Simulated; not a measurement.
Relaxing Sc3In

Method: DFT PBE, scalar-relativistic, plane waves, PAW.

Sc3In was placed on the TiAl3 (D0_22) structure type (I4/mmm, No. 139), with In in place of Ti, Sc in place of Al, at a guessed volume.

The final relaxation ran on this input, with the default PAW datasets:

```yaml
crystal:
  lattice:
    - [-2.1855322036, 2.1855322036, 4.8819680392]
    - [2.1855322036, -2.1855322036, 4.8819680392]
    - [2.1855322036, 2.1855322036, -4.8819680392]
  atoms:
    - { symbol: Sc, position: [0.5, 0.5, 0.0] }
    - { symbol: Sc, position: [0.25, 0.75, 0.5] }
    - { symbol: Sc, position: [0.75, 0.25, 0.5] }
    - { symbol: In, position: [0.0, 0.0, 0.0] }
basis:
  ecutwfc: 420
kpoints:
  mp_grid: { grid: [16, 16, 16] }
hamiltonian:
  xc: pbe
scf:
  occupations: { method: gaussian, width: 0.1 }
output:
  forces: true
  stress: true
  eigenvalues: true
  write_density: true
  write_potential: true
  elf: true
  volumetric_format: npy
relax:
  adjacent_minimum: "off"
  f_tol: 0.01
  max_steps: 80
  cell: { stress_tol: 0.05 }
```

Launched as:

```bash
dft run input.yaml --threads 1 --pin off --max-ram 2560MiB --backend cpu --events-out ev --progress --plain --runs-dir out
```

The run took 4.9 min on 1 thread of Intel(R) Xeon(R) Platinum 8488C (Sapphire Rapids), on a shared host, peak memory 1 GiB.

End of the output:

```
SCF converged after 5 iterations
Free energy (F): -12006.283419 eV
Harris-Foulkes:  -12006.283419 eV  (|F-HF|=1.82e-12)
Internal energy: -12006.257260 eV  (E = F + TS)
E sigma→0 (E₀):  -12006.270339 eV
Entropy (-TS):   -0.026159 eV (-6.540 meV/atom)
Fermi energy:    10.326918 eV
--- Per-component energies (eV) ---
  E_band       = -489.824182
  E_kinetic    = 1026.497884
  E_local      = -3480.874819  (includes V_loc(G=0)·N_el)
  E_nonlocal   = 615.563647
  E_hartree    = 1244.054852
  E_xc         = -529.217068
  E_vxc        = -488.070717  (∫ρ·V_xc dr)
  E_paw        = -7020.879167  (= ΣΔE_a)
  E_vpaw       = -651.049982  (= ΣTr[D̂ρ^β])
  E_aug_tail   = 0.000055  (compensation charges beyond the density's cutoff)
  E_ewald      = -3861.402643
  E_smearing   = -0.026159  (= −TS)
  E_closure    = 0.000000  (closes the sum)
  Σ components = -12006.283419   (vs F -12006.283419, Δ=0.00e0)
--- Forces (eV/Å), atoms counted from 1 ---
  atom   1  Sc     0.00000000     0.00000000     0.00000000
  atom   2  Sc     0.00000000     0.00000000     0.00000000
  atom   3  Sc     0.00000000     0.00000000     0.00000000
  atom   4  In     0.00000000     0.00000000     0.00000000
  max |Σ_I F_I| component: 3.47e-18 eV/Å
--- Stress (GPa, compression-positive) ---
        0.004567       0.000000       0.000000
        0.000000       0.004567       0.000000
        0.000000       0.000000       0.003657
  P = ⅓ Tr σ = 0.0043 GPa (0.043 kbar)
--- Relaxed structure (5 steps of the walk, 4 accepted, 1 SCFs on fresh bases) ---
  F+E_penalty+E_count = -12006.28341891 eV   max|allowed force component| = 8.674e-19 eV/Å   (the final SCF, on the basis selected at the relaxed cell)
  cell:  # Å, volume = 93.2124 Å³
    - [-2.201008, 2.201008, 4.810281]
    - [2.201008, -2.201008, 4.810281]
    - [2.201008, 2.201008, -4.810281]
  atoms:
    - { symbol: Sc, position: [0.5, 0.5, 0.000000] }
    - { symbol: Sc, position: [0.250000, 0.750000, 0.500000] }
    - { symbol: Sc, position: [0.750000, 0.250000, 0.500000] }
    - { symbol: In, position: [0.000000, 0.000000, 0.000000] }
```

Absolute energies hang on the potentials; compare differences alone.

The result has space group I4/mmm (No. 139). Around Sc on Wyckoff site b (1 atom of the primitive cell) lie 4 In at 3.11 Å and 8 Sc at 3.26 Å; Sc on Wyckoff site d (2 atoms of the primitive cell) is coordinated by 8 Sc at 3.11–3.26 Å and 4 In at 3.26 Å; In has 12 Sc at 3.11–3.26 Å.

Against the elements it lies at -0.25 eV/atom. Formation energies are uncorrected and refer to the elements' standard structures at the same level.

The k mesh leaves about 4 meV/atom of noise in metals.

Symmetry constrained the relaxation, so the result can be a saddle point.